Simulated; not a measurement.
## Cd2Pt: from a trial structure to a relaxed crystal

The calculation used DFT PBE, scalar-relativistic, plane waves, PAW. Cutoff 420 eV, Γ-centred k mesh, Gaussian smearing, no spin polarisation in the final step.

The start puts Cd2Pt on the sites of a reported ZrH2 cell (I4/mmm, No. 139), with Pt in place of Zr, Cd in place of H, at a guessed volume.

```
Cd Pt
1.0
    -2.29491    2.29491    2.90058
     2.29491   -2.29491    2.90058
     2.29491    2.29491   -2.90058
Cd Pt
2 1
Direct
  0.75000 0.25000 0.50000
  0.25000 0.75000 0.50000
  0.00000 0.00000 0.00000
```

Steps on the 6×6×6 mesh (3 atoms). 5 of 5 steps are shown, and the free energy counts from the last. Trial steps that were taken back and renewals of the plane-wave basis can be among the rows.

```
step  ΔF (meV/atom) V (Å³/atom) P (GPa)
   1           78.5        20.37     9.86
   2           14.8        22.50    -0.25
   3            5.3        22.44    -0.06
   4            1.2        22.36     0.15
   5            0.0        22.36     0.23
```

A final relaxation ran on a 12×12×12 mesh. The relaxed crystal, Fm-3m (No. 225):

```
Cd Pt
1.0
     0.00000    3.22731    3.22731
     3.22731    0.00000    3.22731
     3.22731    3.22731    0.00000
Cd Pt
2 1
Direct
  0.75000 0.75000 0.75000
  0.25000 0.25000 0.25000
  0.00000 0.00000 0.00000
```

* Volume per atom: 22.41 Å³
* Density: 10.37 g/cm³
* Energy over the elements: -0.23 eV/atom
* Gap on the 12×12×12 mesh: 0 eV (a metal)

Formation energies are uncorrected and refer to the elements' standard structures at the same level.

The final run used a 12×12×12 mesh on its 3-atom cell and 0.10 eV smearing. The k mesh leaves about 4 meV/atom of noise in metals. Spin–orbit coupling is left out.

Symmetry constrained the relaxation, so the result can be a saddle point.

Cost: 3 runs of about 0.87 core-minutes in all, on Arm Neoverse V1 (shared hosts).